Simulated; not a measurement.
A relaxation computed with an electronic-structure code, from input to last step.

```yaml
crystal:
  lattice:
    - [4.5165199858, 0.0, 0.0]
    - [-2.2582599929, 3.9114210443, 0.0]
    - [0.0, 0.0, 6.4521719493]
  atoms:
    - { symbol: "Y", position: [0.0, 0.0, 0.0] }
    - { symbol: "Y", position: [0.0, 0.0, 0.5] }
    - { symbol: Sb, position: [0.3333333333, 0.6666666667, 0.25] }
    - { symbol: Sb, position: [0.6666666667, 0.3333333333, 0.75] }
basis:
  ecutwfc: 420
kpoints:
  mp_grid: { grid: [6, 6, 4] }
hamiltonian:
  xc: pbe
scf:
  occupations: { method: gaussian, width: 0.1 }
  lower_state_search: "off"
output:
  forces: true
  stress: true
  eigenvalues: true
relax:
  adjacent_minimum: "off"
  f_tol: 0.04
  max_steps: 70
  cell: { stress_tol: 0.4 }
```

```bash
dft run input.yaml --threads 1 --pin off --max-ram 2560MiB --backend cpu --events-out ev --progress --plain --runs-dir out
```

Level of theory: DFT PBE, scalar-relativistic, plane waves, PAW.

Of 6 frames 6 are shown, positions in Å and forces in eV/Å; the SCF threshold varies from step to step. Steps run on the plane waves of an earlier cell, with a Pulay correction in the pressure. The basis is chosen afresh for the last frame, the zero of the energies, and at times for earlier ones too; energy and pressure step there, also at an unchanged geometry.

```xyz
4
Lattice="4.5165 0.0000 0.0000 -2.2583 3.9114 0.0000 0.0000 0.0000 6.4522" Properties=species:S:1:pos:R:3:forces:R:3 pbc="T T T" step=1 free_energy_over_end_meV_per_atom=214.81 pressure_GPa=6.95
Y     0.0000    0.0000    0.0000    0.0000    0.0000    0.0000
Y     0.0000    0.0000    3.2261    0.0000    0.0000    0.0000
Sb    0.0000    2.6076    1.6130    0.0000    0.0000    0.0000
Sb    2.2583    1.3038    4.8391    0.0000    0.0000    0.0000
4
Lattice="4.5284 0.0000 0.0000 -2.2642 3.9217 0.0000 0.0000 0.0000 6.7696" Properties=species:S:1:pos:R:3:forces:R:3 pbc="T T T" step=2 free_energy_over_end_meV_per_atom=98.50 pressure_GPa=2.61
Y     0.0000    0.0000    0.0000    0.0000    0.0000    0.0000
Y     0.0000    0.0000    3.3848    0.0000    0.0000    0.0000
Sb    0.0000    2.6145    1.6924    0.0000    0.0000    0.0000
Sb    2.2642    1.3072    5.0772    0.0000    0.0000    0.0000
4
Lattice="4.4693 0.0000 0.0000 -2.2347 3.8706 0.0000 0.0000 0.0000 7.0873" Properties=species:S:1:pos:R:3:forces:R:3 pbc="T T T" step=3 free_energy_over_end_meV_per_atom=30.76 pressure_GPa=0.92
Y     0.0000    0.0000    0.0000    0.0000    0.0000    0.0000
Y     0.0000    0.0000    3.5437    0.0000    0.0000    0.0000
Sb    0.0000    2.5804    1.7718    0.0000    0.0000    0.0000
Sb    2.2347    1.2902    5.3155    0.0000    0.0000    0.0000
4
Lattice="4.3804 0.0000 0.0000 -2.1902 3.7935 0.0000 0.0000 0.0000 7.3978" Properties=species:S:1:pos:R:3:forces:R:3 pbc="T T T" step=4 free_energy_over_end_meV_per_atom=2.49 pressure_GPa=0.19
Y     0.0000    0.0000    0.0000    0.0000    0.0000    0.0000
Y     0.0000    0.0000    3.6989    0.0000    0.0000    0.0000
Sb    0.0000    2.5290    1.8494    0.0000    0.0000    0.0000
Sb    2.1902    1.2645    5.5483    0.0000    0.0000    0.0000
4
Lattice="4.3660 0.0000 0.0000 -2.1830 3.7811 0.0000 0.0000 0.0000 7.4540" Properties=species:S:1:pos:R:3:forces:R:3 pbc="T T T" step=5 free_energy_over_end_meV_per_atom=1.80 pressure_GPa=0.02
Y     0.0000    0.0000    0.0000    0.0000    0.0000    0.0000
Y     0.0000    0.0000    3.7270    0.0000    0.0000    0.0000
Sb    0.0000    2.5207    1.8635    0.0000    0.0000    0.0000
Sb    2.1830    1.2604    5.5905    0.0000    0.0000    0.0000
4
Lattice="4.3660 0.0000 0.0000 -2.1830 3.7811 0.0000 0.0000 0.0000 7.4540" Properties=species:S:1:pos:R:3:forces:R:3 pbc="T T T" step=6 free_energy_over_end_meV_per_atom=0.00 pressure_GPa=0.14
Y     0.0000    0.0000    0.0000    0.0000    0.0000    0.0000
Y     0.0000    0.0000    3.7270    0.0000    0.0000    0.0000
Sb    0.0000    2.5207    1.8635    0.0000    0.0000    0.0000
Sb    2.1830    1.2604    5.5905    0.0000    0.0000    0.0000
```

The start puts this composition into another compound's structure type, which needn't suit it. At the end the space group is P6_3/mmc (tolerance 0.05 Å).

The run took 26 s on 1 thread of Arm Neoverse V2 (shared host), peak memory 0.41 GiB.

The k mesh is coarse.